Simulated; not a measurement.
**AgRh₃: from a trial structure to a relaxed crystal**

Level of theory: DFT PBE, scalar-relativistic, plane waves, PAW. Cutoff 420 eV, Γ-centred k mesh, Gaussian smearing, no spin polarisation in the final step.

The start puts AgRh₃ on the BiF3 (D0_3) structure type (Fm-3m, No. 225), with Ag in place of Bi, Rh in place of F, at a guessed volume.

```yaml
crystal:
  lattice:
    - [0.00000, 3.21261, 3.21261]
    - [3.21261, 0.00000, 3.21261]
    - [3.21261, 3.21261, 0.00000]
  atoms:
    - { symbol: Ag, position: [0.00000, 0.00000, 0.00000] }
    - { symbol: Rh, position: [0.50000, 0.50000, 0.50000] }
    - { symbol: Rh, position: [0.25000, 0.25000, 0.25000] }
    - { symbol: Rh, position: [0.75000, 0.75000, 0.75000] }
```

Cell and atoms relax at zero pressure; the relaxation can't lower the symmetry of the start. After a coarse first stage the cell is made exact in the group found at 0.06 Å.

Energies over the elements count from the elements' standard structures at the same level, with no empirical corrections.

Question: What does it relax into?

Answer: It keeps Fm-3m (No. 225). The result has the BiF3 (D0_3) structure. Conventional cell: a = 6.232 Å. Around Ag lie 8 Rh at 2.70 Å and 6 Rh at 3.12 Å; Rh on Wyckoff site b (1 atom of the primitive cell) has 8 Rh at 2.70 Å and 6 Ag at 3.12 Å; around Rh on Wyckoff site c (2 atoms of the primitive cell) lie 4 Ag at 2.70 Å, 4 Rh at 2.70 Å and 6 Rh at 3.12 Å.

Space group Fm-3m (No. 225). a = 6.232 Å, b = 6.232 Å, c = 6.232 Å, α = 90.00°, β = 90.00°, γ = 90.00°
```json
{"atom": "Ag", "site": "4a", "symmetry": "m-3m", "x": "0.0000", "y": "0.0000", "z": "0.0000"}
{"atom": "Rh", "site": "4b", "symmetry": "m-3m", "x": "0.5000", "y": "0.0000", "z": "0.0000"}
{"atom": "Rh", "site": "8c", "symmetry": "-43m", "x": "0.2500", "y": "0.7500", "z": "0.7500"}
```

Question: What are its volume, energy, density and gap?

Answer: The volume per atom is 15.13 Å³. The density is 11.43 g/cm³, the energy over the elements is 0.42 eV/atom and the gap on the 14×14×14 mesh is 0 eV (a metal).

The final run used a 14×14×14 mesh on its 4-atom cell and 0.10 eV smearing. For metals, differences of a few meV/atom aren't resolved. A structure relaxed within its symmetry needn't be a true minimum.

Cost: 3 runs of about 1.1 core-minutes in all, on Arm Neoverse V2 (shared hosts).